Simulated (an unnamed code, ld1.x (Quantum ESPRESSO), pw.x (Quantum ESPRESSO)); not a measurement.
pw.x on bcc Mg: one setting changed

Potential: norm-conserving Troullier–Martins (Kleinman–Bylander form), ld1.x (Quantum ESPRESSO) 7.5, LDA (PW92); core [Ne], reference 3s2 3p0; waves: 3p (bound, empty): rc 3.35 bohr; 3s (bound): rc 2.65 bohr; local part: the s channel; core correction: Bessel-smoothed model core inside 1.55 bohr.

The reference run (k-mesh 13³, cutoffs 50/200 Ry, Fermi–Dirac 0.01 Ry, mixing_beta 0.4, conv_thr 1e-9, no spin) gives 0.73 GPa at 21.577 Å³/atom, where all-electron LAPW gives 0.17 GPa. This run, with its own iteration cap, changes k-mesh points per axis to 1, a wrong or extreme entry chosen on purpose.

```
&control
  calculation='scf', prefix='x', pseudo_dir='./', outdir='./tmp', tstress=.true., disk_io='none'
/
&system
  ibrav=0, nat=1, ntyp=1, ecutwfc=50, ecutrho=200, nbnd=8,
  occupations='smearing', smearing='fd', degauss=0.01
/
&electrons
  conv_thr=1e-09, mixing_beta=0.4, electron_maxstep=70
/
ATOMIC_SPECIES
Mg 1.0 Mg.UPF
CELL_PARAMETERS angstrom
  -1.75378771 1.75378771 1.75378771
  1.75378771 -1.75378771 1.75378771
  1.75378771 1.75378771 -1.75378771
ATOMIC_POSITIONS crystal
Mg 0.0000 0.0000 0.0000
K_POINTS automatic
1 1 1 0 0 0
```

```bash
pw.x < Mg.scf.in > Mg.scf.out
```

Task: How does the run end?

Result: It converges in 7 iterations; the free energy moves by -8.80 eV/atom and the pressure by -41.15 GPa. The result is not a property of the crystal.

```
Message from routine setup:
     using ibrav=0 with symmetry is DISCOURAGED, use correct ibrav instead
     lattice parameter (alat)  =       5.7403  a.u.
     unit-cell volume          =     145.6088 (a.u.)^3
     number of electrons       =         2.00
     number of Kohn-Sham states=            8
     kinetic-energy cutoff     =      50.0000  Ry
     charge density cutoff     =     200.0000  Ry
     scf convergence threshold =      1.0E-09
     Exchange-correlation= PW
     number of k points=     1  Fermi-Dirac smearing, width (Ry)=  0.0100
     iteration #  1     ecut=    50.00 Ry     beta= 0.40
     total energy              =      -6.11242221 Ry
     estimated scf accuracy    <       0.00349149 Ry
     iteration #  2     ecut=    50.00 Ry     beta= 0.40
     total energy              =      -6.11193089 Ry
     estimated scf accuracy    <       0.00119176 Ry
     iteration #  3     ecut=    50.00 Ry     beta= 0.40
     total energy              =      -6.11195446 Ry
     estimated scf accuracy    <       0.00000005 Ry
     iteration #  4     ecut=    50.00 Ry     beta= 0.40
     total energy              =      -6.11195507 Ry
     estimated scf accuracy    <          7.5E-09 Ry
     iteration #  5     ecut=    50.00 Ry     beta= 0.40
     total energy              =      -6.11195505 Ry
     estimated scf accuracy    <       0.00000003 Ry
     iteration #  6     ecut=    50.00 Ry     beta= 0.40
     total energy              =      -6.11195505 Ry
     estimated scf accuracy    <          1.6E-09 Ry
     iteration #  7     ecut=    50.00 Ry     beta= 0.40
     the Fermi energy is     8.7597 ev
!    total energy              =      -6.11195505 Ry
     estimated scf accuracy    <          9.7E-11 Ry
     smearing contrib. (-TS)   =       0.00000000 Ry
     The total energy is F=E-TS. E is the sum of the following terms:
     one-electron contribution =       0.73006328 Ry
     hartree contribution      =       0.00348116 Ry
     xc contribution           =      -4.64933924 Ry
     ewald contribution        =      -2.19616024 Ry
     convergence has been achieved in   7 iterations
          total   stress  (Ry/bohr**3)                   (kbar)     P=     -404.23
     Message from routine punch:
     Nothing written, as per user request (disk_io='none')
```

The run took about 0.9 s on one core of a shared host (AMD EPYC 9R14, 96 threads, 370 GiB, load 30).
